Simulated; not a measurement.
# SrSi (CrB type): zero-pressure volume and bulk modulus with PBE + D4

One table from this session's results is given with a row withheld; the runs are named, their logs left out.

Program: an electronic-structure code. Level of theory: DFT PBE + D4, scalar-relativistic, plane waves, PAW. These are calculated values, not measurements.

1 further run of the same task is left out (set aside as unsound or not needed). Runs told in other sessions of the task aren't counted.

### The starting structure

The structure is orthorhombic, space group Cmcm (No. 63). Conventional cell: a = 4.779 Å, b = 11.389 Å, c = 4.062 Å, α = 90.00°, β = 90.00°, γ = 90.00°. Around Sr (site symmetry m2m) lie 7 Si at 3.25 to 3.38 Å. Si (site symmetry m2m) is surrounded by 2 Si at 2.49 Å and 7 Sr at 3.25 to 3.38 Å.

As a file:

```xyz
4
Lattice="2.3895 -5.6943 0.0000 2.3895 5.6943 0.0000 0.0000 0.0000 4.0620" Properties=species:S:1:pos:R:3 pbc="T T T"
Sr    2.3895   -4.1054    1.0155
Sr    2.3895    4.1054    3.0465
Si    2.3895   -0.7210    1.0155
Si    2.3895    0.7210    3.0465
```

At PBE, an earlier run found 0.21 GPa for this cell of 27.636 Å³/atom (6×6×6 mesh), no gap.

Set-up of the first run:

Input file input.yaml:

```yaml
crystal:
  lattice:
    - [2.3895285486, -5.6943199009, 0.0]
    - [2.3895285486, 5.6943199009, 0.0]
    - [0.0, 0.0, 4.0620457309]
  atoms:
    - { symbol: Sr, position: [0.8604816914, 0.1395183086, 0.25] }
    - { symbol: Sr, position: [0.1395183086, 0.8604816914, 0.75] }
    - { symbol: Si, position: [0.5633110299, 0.4366889701, 0.25] }
    - { symbol: Si, position: [0.4366889701, 0.5633110299, 0.75] }
basis:
  ecutwfc: 420
  ecutrho_ratio: 4
kpoints:
  mp_grid: { grid: [6, 6, 6] }
hamiltonian:
  xc: pbe
  dispersion: d4
scf:
  occupations: { method: gaussian, width: 0.05 }
output:
  forces: true
  stress: true
  eigenvalues: true
relax:
  f_tol: 0.02
  max_steps: 40
  cell: { stress_tol: 0.2, fix: [volume] }
```

Run with:

```
dft run input.yaml --threads 4 --pin off --max-ram 8192MiB --backend cpu --events-out ev --progress --plain --runs-dir out
```

Among the steps run: At the given cell; Stepping to 27.454 Å³/atom; Stepping to 26.996 Å³/atom; Volume × 0.98 of the new zero; Volume × 1.02 of the new zero; Volume × 0.96 of the new zero; Volume × 1.04 of the new zero.

One of the session's tables, all rows but one given; the rest of the session is left out.

It belongs to the step «Energy and pressure against volume». 

| volume (Å³/atom) | energy (meV/atom) | pressure (GPa) |
| --- | --- | --- |
| 25.917 | 6.83 | 2.07 |
| 26.456 | 1.69 | 0.99 |
| 26.996 | 0.00 | 0.02 |
| 27.536 | ? | ? |
| 28.076 | 5.60 | -1.62 |

Estimate the missing values for volume (Å³/atom) = 27.536.

Worked estimate for «energy (meV/atom)». A straight line through the neighbours (26.996, 0.00) and (28.076, 5.60) gives 0.00 + (5.60 − 0.00) × (27.536 − 26.996) / (28.076 − 26.996) = 2.80; a parabola fitted to 3 rows on both sides gives 1.30.

As computed: energy (meV/atom): 1.41; pressure (GPa): -0.85. In «energy (meV/atom)» the line misses by +1.39 and the parabola by -0.11.

Time and hardware: 8 of the runs behind this (inputs of 4 atoms) took 3.4 to 8.1 s of wall time each (median 6.1 s), on 4 threads of Arm Neoverse V2. Of these: PBE fixed-volume relaxation, 8.1 s. The hosts were shared, so the times are rough. The program was a development build.
